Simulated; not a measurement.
# Molecular dynamics of Al$_{30}$CO$_{2}$

Input:

```yaml
crystal:
  lattice:
    - [5.727565, 0.0, 0.0]
    - [0.0, 8.591347, 0.0]
    - [0.0, 0.0, 22.1]
  atoms:
    - { symbol: Al, position: [0.0, 0.0, 0.0452489] }
    - { symbol: Al, position: [0.5, 0.0, 0.0452489] }
    - { symbol: Al, position: [0.0, 0.3333333, 0.0452489] }
    - { symbol: Al, position: [0.5, 0.3333333, 0.0452489] }
    - { symbol: Al, position: [0.0, 0.6666667, 0.0452489] }
    - { symbol: Al, position: [0.5, 0.6666667, 0.0452489] }
    - { symbol: Al, position: [0.25, 0.1666667, 0.1368778] }
    - { symbol: Al, position: [0.75, 0.1666667, 0.1368778] }
    - { symbol: Al, position: [0.25, 0.5, 0.1368778] }
    - { symbol: Al, position: [0.75, 0.5, 0.1368778] }
    - { symbol: Al, position: [0.25, 0.8333333, 0.1368778] }
    - { symbol: Al, position: [0.75, 0.8333333, 0.1368778] }
    - { symbol: Al, position: [0.0, 0.0, 0.2285068] }
    - { symbol: Al, position: [0.5, 0.0, 0.2285068] }
    - { symbol: Al, position: [0.0, 0.3333333, 0.2285068] }
    - { symbol: Al, position: [0.5, 0.3333333, 0.2285068] }
    - { symbol: Al, position: [0.0, 0.6666667, 0.2285068] }
    - { symbol: Al, position: [0.5, 0.6666667, 0.2285068] }
    - { symbol: Al, position: [0.25, 0.1666667, 0.3201357] }
    - { symbol: Al, position: [0.75, 0.1666667, 0.3201357] }
    - { symbol: Al, position: [0.25, 0.5, 0.3201357] }
    - { symbol: Al, position: [0.75, 0.5, 0.3201357] }
    - { symbol: Al, position: [0.25, 0.8333333, 0.3201357] }
    - { symbol: Al, position: [0.75, 0.8333333, 0.3201357] }
    - { symbol: Al, position: [0.0, 0.0, 0.4117647] }
    - { symbol: Al, position: [0.5, 0.0, 0.4117647] }
    - { symbol: Al, position: [0.0, 0.3333333, 0.4117647] }
    - { symbol: Al, position: [0.5, 0.3333333, 0.4117647] }
    - { symbol: Al, position: [0.0, 0.6666667, 0.4117647] }
    - { symbol: Al, position: [0.5, 0.6666667, 0.4117647] }
    - { symbol: C, position: [0.844664, 0.7853867, 0.6072311] }
    - { symbol: O, position: [0.6458028, 0.8165322, 0.611756] }
    - { symbol: O, position: [1.0435253, 0.7542412, 0.611756] }
basis:
  ecutwfc: 420.0
kpoints:
  mp_grid: { grid: [3, 2, 1] }
hamiltonian:
  xc: pbe
  dispersion: d3bj
scf:
  occupations: { method: fermi_dirac, width: 0.05 }
  lower_state_search: "off"
md:
  timestep: 1
  n_steps: 220
  ensemble: nve
  initial_velocities: zero
  seed: 829993
  initial_site_velocities:
    - { site: 30, velocity: [0.0, 0.0, -0.006622] }
    - { site: 31, velocity: [0.0, 0.0, -0.006622] }
    - { site: 32, velocity: [0.0, 0.0, -0.006622] }
  constraints: [{ sites: [0, 1, 2, 3, 4, 5] }]
```

Run as:

```bash
$ dft run input.yaml --threads 2 --pin off --max-ram 5120MiB --backend cpu --events-out ev --progress --plain --runs-dir out
```

It starts from an unrelaxed structure (largest force component 1.29 eV/Å).

Output, in part (step lines):

```
md step     0: t =     0.00 fs  T =    28.7 K  F+E_penalty+E_count = -17512.21412500 eV  E_kin = 0.100007 eV  conserved = -17512.11411842 eV  (10 SCF iters)
md step     1: t =     1.00 fs  T =    29.1 K  F+E_penalty+E_count = -17512.21558984 eV  E_kin = 0.101467 eV  conserved = -17512.11412277 eV  (6 SCF iters)
md step     2: t =     2.00 fs  T =    30.1 K  F+E_penalty+E_count = -17512.21901916 eV  E_kin = 0.104883 eV  conserved = -17512.11413579 eV  (7 SCF iters)
md step     3: t =     3.00 fs  T =    31.5 K  F+E_penalty+E_count = -17512.22420923 eV  E_kin = 0.110054 eV  conserved = -17512.11415546 eV  (7 SCF iters)
md step     4: t =     4.00 fs  T =    33.4 K  F+E_penalty+E_count = -17512.23084896 eV  E_kin = 0.116669 eV  conserved = -17512.11417967 eV  (7 SCF iters)
md step     5: t =     5.00 fs  T =    35.6 K  F+E_penalty+E_count = -17512.23855397 eV  E_kin = 0.124348 eV  conserved = -17512.11420601 eV  (4 SCF iters)
md step     6: t =     6.00 fs  T =    38.0 K  F+E_penalty+E_count = -17512.24690405 eV  E_kin = 0.132672 eV  conserved = -17512.11423225 eV  (3 SCF iters)
md step     7: t =     7.00 fs  T =    40.5 K  F+E_penalty+E_count = -17512.25547719 eV  E_kin = 0.141220 eV  conserved = -17512.11425684 eV  (4 SCF iters)
[... lines left out ...]
```

The steps, from the saved trajectory:

```json
{"time (fs)": "0", "T (K)": "29", "potential energy less start (eV)": "0.000", "conserved less start (meV/atom)": "0.00"}
{"time (fs)": "7", "T (K)": "40", "potential energy less start (eV)": "-0.041", "conserved less start (meV/atom)": "0.00"}
{"time (fs)": "14", "T (K)": "51", "potential energy less start (eV)": "-0.079", "conserved less start (meV/atom)": "-0.01"}
{"time (fs)": "21", "T (K)": "43", "potential energy less start (eV)": "-0.051", "conserved less start (meV/atom)": "0.00"}
{"time (fs)": "28", "T (K)": "43", "potential energy less start (eV)": "-0.051", "conserved less start (meV/atom)": "0.00"}
{"time (fs)": "35", "T (K)": "59", "potential energy less start (eV)": "-0.106", "conserved less start (meV/atom)": "0.00"}
{"time (fs)": "42", "T (K)": "65", "potential energy less start (eV)": "-0.128", "conserved less start (meV/atom)": "-0.01"}
{"time (fs)": "49", "T (K)": "56", "potential energy less start (eV)": "-0.095", "conserved less start (meV/atom)": "0.00"}
{"time (fs)": "56", "T (K)": "59", "potential energy less start (eV)": "-0.107", "conserved less start (meV/atom)": "0.00"}
{"time (fs)": "63", "T (K)": "75", "potential energy less start (eV)": "-0.161", "conserved less start (meV/atom)": "-0.01"}
{"time (fs)": "70", "T (K)": "74", "potential energy less start (eV)": "-0.158", "conserved less start (meV/atom)": "0.00"}
{"time (fs)": "77", "T (K)": "71", "potential energy less start (eV)": "-0.147", "conserved less start (meV/atom)": "0.00"}
{"time (fs)": "84", "T (K)": "74", "potential energy less start (eV)": "-0.160", "conserved less start (meV/atom)": "0.00"}
{"time (fs)": "91", "T (K)": "91", "potential energy less start (eV)": "-0.218", "conserved less start (meV/atom)": "-0.01"}
{"time (fs)": "98", "T (K)": "84", "potential energy less start (eV)": "-0.193", "conserved less start (meV/atom)": "0.00"}
{"time (fs)": "105", "T (K)": "84", "potential energy less start (eV)": "-0.194", "conserved less start (meV/atom)": "-0.01"}
{"time (fs)": "112", "T (K)": "87", "potential energy less start (eV)": "-0.202", "conserved less start (meV/atom)": "0.00"}
{"time (fs)": "119", "T (K)": "97", "potential energy less start (eV)": "-0.238", "conserved less start (meV/atom)": "-0.01"}
{"time (fs)": "126", "T (K)": "91", "potential energy less start (eV)": "-0.218", "conserved less start (meV/atom)": "0.00"}
{"time (fs)": "133", "T (K)": "85", "potential energy less start (eV)": "-0.198", "conserved less start (meV/atom)": "0.00"}
{"time (fs)": "140", "T (K)": "91", "potential energy less start (eV)": "-0.217", "conserved less start (meV/atom)": "-0.01"}
{"time (fs)": "147", "T (K)": "88", "potential energy less start (eV)": "-0.206", "conserved less start (meV/atom)": "0.00"}
{"time (fs)": "154", "T (K)": "85", "potential energy less start (eV)": "-0.197", "conserved less start (meV/atom)": "-0.01"}
{"time (fs)": "161", "T (K)": "68", "potential energy less start (eV)": "-0.136", "conserved less start (meV/atom)": "0.00"}
{"time (fs)": "168", "T (K)": "75", "potential energy less start (eV)": "-0.161", "conserved less start (meV/atom)": "-0.01"}
{"time (fs)": "175", "T (K)": "67", "potential energy less start (eV)": "-0.133", "conserved less start (meV/atom)": "0.00"}
{"time (fs)": "182", "T (K)": "68", "potential energy less start (eV)": "-0.138", "conserved less start (meV/atom)": "-0.01"}
{"time (fs)": "189", "T (K)": "53", "potential energy less start (eV)": "-0.086", "conserved less start (meV/atom)": "0.00"}
{"time (fs)": "196", "T (K)": "59", "potential energy less start (eV)": "-0.105", "conserved less start (meV/atom)": "-0.01"}
{"time (fs)": "203", "T (K)": "59", "potential energy less start (eV)": "-0.105", "conserved less start (meV/atom)": "0.00"}
{"time (fs)": "210", "T (K)": "54", "potential energy less start (eV)": "-0.088", "conserved less start (meV/atom)": "-0.01"}
{"time (fs)": "217", "T (K)": "43", "potential energy less start (eV)": "-0.051", "conserved less start (meV/atom)": "-0.01"}
```

All steps were run. The conserved energy stayed within 0.013 meV per atom of its start (net change -0.0075 meV per atom), so the integration is sound. A run of 0.22 ps of so small a system gives no equilibrium averages. Limits of this set-up: coarse k mesh, slab without dipole correction.

Mean squared displacements from the first frame to the last: Al 0.05 Å², C 2.90 Å², O 2.96 Å².

Last frame:

```xyz
33
Lattice="5.7276 0.0000 0.0000 0.0000 8.5913 0.0000 0.0000 0.0000 22.1000" Properties=species:S:1:pos:R:3
Al 0.000 0.000 1.000
Al 2.864 0.000 1.000
Al 0.000 2.864 1.000
Al 2.864 2.864 1.000
Al 0.000 5.728 1.000
Al 2.864 5.728 1.000
Al 1.432 1.431 2.921
Al 4.296 1.431 2.923
Al 1.433 4.297 2.921
Al 4.296 4.297 2.923
Al 1.433 7.159 2.921
Al 4.297 7.159 2.922
Al 0.003 -0.001 4.847
Al 2.862 -0.002 4.848
Al 0.003 2.862 4.845
Al 2.863 2.863 4.843
Al 0.002 5.729 4.850
Al 2.863 5.729 4.847
Al 1.433 1.435 6.788
Al 4.297 1.434 6.785
Al 1.437 4.287 6.781
Al 4.293 4.288 6.777
Al 1.433 7.162 6.788
Al 4.293 7.163 6.785
Al 0.004 0.010 8.744
Al 2.865 0.008 8.754
Al 0.000 2.863 8.763
Al 2.866 2.864 8.768
Al 0.008 5.715 8.715
Al 2.872 5.716 8.740
C 4.812 6.758 11.718
O 3.702 7.129 11.803
O 5.922 6.382 11.805
```

Time of the run: 31 min on 2 threads of Intel(R) Xeon(R) Platinum 8259CL CPU @ 2.50GHz (Skylake/Cascade Lake), on a shared host, peak memory 1.7 GiB.
